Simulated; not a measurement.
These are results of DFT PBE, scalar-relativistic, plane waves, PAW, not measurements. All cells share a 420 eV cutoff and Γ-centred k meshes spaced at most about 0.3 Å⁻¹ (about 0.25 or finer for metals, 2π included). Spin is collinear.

Each guess is relaxed in cell and atoms at zero pressure, on a coarse mesh first where it starts far from rest and then on a converged one. The steps can't lower the symmetry of the start, but it can rise. Energies are static (0 K, no zero-point motion).

Two unrelaxed guesses for ZrVTe₃:

A. (collinear spin from parallel moments)

```
CELL_PARAMETERS angstrom
4.96078 0.00000 0.00000
0.00000 4.96078 0.00000
0.00000 0.00000 4.96078
ATOMIC_POSITIONS crystal
Zr 0.00000 0.00000 0.00000
V 0.50000 0.50000 0.50000
Te 0.00000 0.50000 0.50000
Te 0.50000 0.00000 0.50000
Te 0.50000 0.50000 0.00000
```

B. (collinear spin from parallel moments)

```
CELL_PARAMETERS angstrom
4.72638 0.00000 0.00000
0.00000 4.72638 0.00000
0.00000 0.00000 4.91649
ATOMIC_POSITIONS crystal
Zr 0.50000 0.50000 0.50000
V 0.00000 0.00000 0.00000
Te 0.00000 0.00000 0.50000
Te 0.50000 0.00000 0.00000
Te 0.00000 0.50000 0.00000
```

Question: Where do they end, and which end is lower?

Answer: Both fall into one structure. A: Pm-3m at 24.4 Å³/atom → Pm-3m (cubic perovskite type) at 28.3 Å³/atom; B: P4/mmm at 22.0 Å³/atom → Pm-3m (cubic perovskite type) at 28.3 Å³/atom. Conventional cell: a = 5.213 Å. Zr has 12 Te at 3.69 Å; around V lie 6 Te at 2.61 Å; Te has 2 V at 2.61 Å, 4 Zr at 3.69 Å and 8 Te at 3.69 Å.

```
Zr V Te
1.0
     5.21253    0.00000    0.00000
     0.00000    5.21253    0.00000
     0.00000    0.00000    5.21253
Zr V Te
1 1 3
Cartesian
  2.6063 2.6063 2.6063
  0.0000 0.0000 0.0000
  0.0000 0.0000 2.6063
  2.6063 0.0000 0.0000
  0.0000 2.6063 0.0000
```

Ends held by symmetry can be saddle points. This end isn't the lowest form computed: that has space group P4mm (No. 99) and lies 0.39 eV/atom below it. Even the lowest of the cells shown lies +0.30 eV/atom against the elements. These runs have no spin–orbit coupling, which can matter for Te. The magnetic state reached may not be the lowest. Some types were kept out of the candidates beforehand, so the set may lack a known form.
